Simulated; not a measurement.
## Self-consistent states of VN from different starts

We look at VN: an unrelaxed test cell, picked because its SCF is hard, with 2 atoms per cell.

```
CELL_PARAMETERS angstrom
0.00000 2.07000 2.07000
2.07000 0.00000 2.07000
2.07000 2.07000 0.00000
ATOMIC_POSITIONS crystal
V 0.00000 0.00000 0.00000
N 0.49045 0.50674 0.52011
```

Numbers behind element symbols give the atom's place in this list.

Computed with DFT, PBE+U, norm-conserving potentials, plane waves, scalar-relativistic.

```json
{
  "Hubbard term (Dudarev form)": "U − J = 3 eV on V d",
  "Plane-wave cutoff": "1240 eV",
  "k-point mesh": "5×5×5 (Γ-centred)",
  "Occupations": "cold (Marzari–Vanderbilt) smearing, 0.1 eV"
}
```

Site moments are integrals over atomic spheres and don't add up to the total.

A static U favours moments and orbital order; the result depends on U and need not be the measured state. With one magnetic atom in the cell its copies can only be parallel; orders in a larger cell may lie lower. “Lowest” counts the states that runs reported: inside its search one run met a state 1.1 meV/atom lower still, and didn't report it as its result.

The mesh is too coarse to rank close states of a metal with certainty: differences of some tens of meV/atom may change, at times in sign.

Default search: extra SCF cycles where an unstable direction or a doubtful shell filling shows. The standard search can try other orders and fillings too, with no guarantee of the lowest state. With a search on, the program may also reshape the start on open shells. Ends within 0.2 meV/atom and 0.1 μB count as one state.

```csv
start,iterations,final moments of V1 (μB),total (μB),F − F(lowest) (meV/atom)
"occupation matrices typed (V1 up 2.73 in mixed orbitals, V1 down 0.83 in mixed orbitals), default search for lower states [spin density started apart from these, at V1 1.00 μB]",36,1.49,1.90,0.8
"occupation matrices typed (V1 up 2.73 in mixed orbitals, V1 down 0.83 in mixed orbitals), occupations held until converged, default search for lower states [spin density started apart from these, at V1 1.00 μB]",44,1.49,1.90,0.8
standard search for lower states [V1 1.00 μB],97,1.49,1.90,0.0
```

3 runs converged, to 2 different states. The lowest is spin-polarised, site moments V1 1.49 μB, total 1.90 μB per cell; it was reached by the start “standard search for lower states [V1 1.00 μB]”. A lower state, such as a non-collinear one or one in a larger cell, can't be excluded. States within about 5 meV/atom are too close for this mesh, smearing and search to settle their order.

Time and hardware: 3 timed runs behind this (PBE+U single point; inputs of 2 atoms) took 24 s to 1.9 min of wall time each, on 2 threads (processor not recorded). The program was a development build.
